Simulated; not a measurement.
## HfRu: energy above given cell and pressure against volume ratio

Results calculated with an electronic-structure code, not measured. Plane-wave density functional theory, PAW datasets, Gaussian smearing 0.05 eV: equation of state, the given cell scaled in volume with shape and atoms relaxed at each volume.

The cell before it is scaled or strained (space group Pm-3m, No. 221):
```
cell vectors (Å)
   3.2467     0.0000     0.0000
   0.0000     3.2467     0.0000
   0.0000     0.0000     3.2467
atoms (fractions of the cell vectors)
Hf  0.00000  0.00000  0.00000
Ru  0.50000  0.50000  0.50000
```

Settings of every row: paw set soft_2; functional PBE; spin treatment none; moment partition spheres; spin axis none; wave cutoff 420 eV; k mesh 10x10x10; symmetry use detected.

Atom hubbard u: 0 on all atoms.

Limits: no spin-orbit coupling, which can matter with elements this heavy.

| row | volume ratio | V (Å³/atom) | energy above given cell (meV per atom) | pressure (GPa) |
| --- | --- | --- | --- | --- |
| 1 | 0.945 | 16.171 | 34.64 | 12.448 |
| 2 | 0.96 | 16.428 | 17.82 | 8.66 |
| 3 | 0.98 | 16.77 | ? | ? |
| 4 | 1 | 17.112 | 0 | 0.002 |
| 5 | 1.02 | 17.455 | 4.04 | -3.709 |
| 6 | 1.04 | 17.797 | 15.63 | -7.051 |
| 7 | 1.07 | 18.31 | 45.45 | -11.451 |
| 8 | 1.1 | 18.824 | 88.28 | -15.212 |

Question: what energy above given cell and pressure should row 3 give?

Worked fit of energy above given cell. Take u = (V_r/V)^(2/3) − 1 with V_r = 17.455 Å³ an atom, which is twice the finite (Eulerian) strain; such expansions in the strain, on which the Birch-Murnaghan equation of state is built, carry the rest volume and the bulk modulus. The shown rows have u = 0.05226, 0.04125, 0.01332, 0, -0.01285, -0.03138, -0.04909. Least squares give energy above given cell = 4.07 − 608.4 × u + 22694.5 × u² + 2826 × u³ meV per atom; a parabola predicts inner rows, each left out in turn, worse (root mean square 0.1 against 0.042 meV per atom). The rows lie off it by -0.02, 0.03, 0.00, -0.03, 0.00, 0.03, -0.01. Its lowest point lies at u = 0.0134, or V = 17.11 Å³ an atom, and the curvature there gives the bulk modulus with shape and atoms relaxed, B = (4/9)(1 + u)² E″(u)/V = 195 GPa. The withheld row has u = 0.02705, so the fit gives 4.07 − 608.4 × (0.02705) + 22694.5 × (0.02705)² + 2826 × (0.02705)³ = 4.27 meV per atom.

The calculation gave 4.33 meV per atom. The fit lies 0.06 meV per atom (1.4 % of the value, 0.068 % of the column's range) below it; its largest miss of a shown row is 0.03 meV per atom.

Worked fit of pressure. Take u = (V_r/V)^(2/3) − 1 with V_r = 17.455 Å³ an atom, which is twice the finite (Eulerian) strain; such expansions in the strain, on which the Birch-Murnaghan equation of state is built, carry the rest volume and the bulk modulus. The shown rows have u = 0.05226, 0.04125, 0.01332, 0, -0.01285, -0.03138, -0.04909. Least squares give pressure = −3.7152 + 268.754 × u + 736.63 × u² + 692.5 × u³ GPa; a parabola predicts inner rows, each left out in turn, worse (root mean square 0.025 against 0.014 GPa). The rows lie off it by 0.007, -0.013, 0.005, 0.006, -0.002, -0.006, 0.003 (root mean square 0.0068 GPa). The pressure vanishes at u = 0.0133, or V = 17.11 Å³ an atom, and there the bulk modulus with shape and atoms relaxed is B = −V dP/dV = (2/3)(1 + u) dP/du = 195 GPa. The withheld row has u = 0.02705, so the fit gives −3.7152 + 268.754 × (0.02705) + 736.63 × (0.02705)² + 692.5 × (0.02705)³ = 4.107 GPa.

The calculation gave 4.106 GPa. The fit lies 0.001 GPa (0.0036 % of the column's range) above it, one unit of the last digit.

Run times: 8 of the runs behind this (PBE single point; inputs of 2 atoms) took 1.9 to 12 s of wall time each (median 2.2 s), on 2 threads of Arm Neoverse V1. Launch command: `dft run input.yaml --threads 2 --pin off --max-ram 2662MiB --backend cpu --events-out ev --progress --plain --runs-dir out`. The hosts were shared with other jobs. The program was a development build.
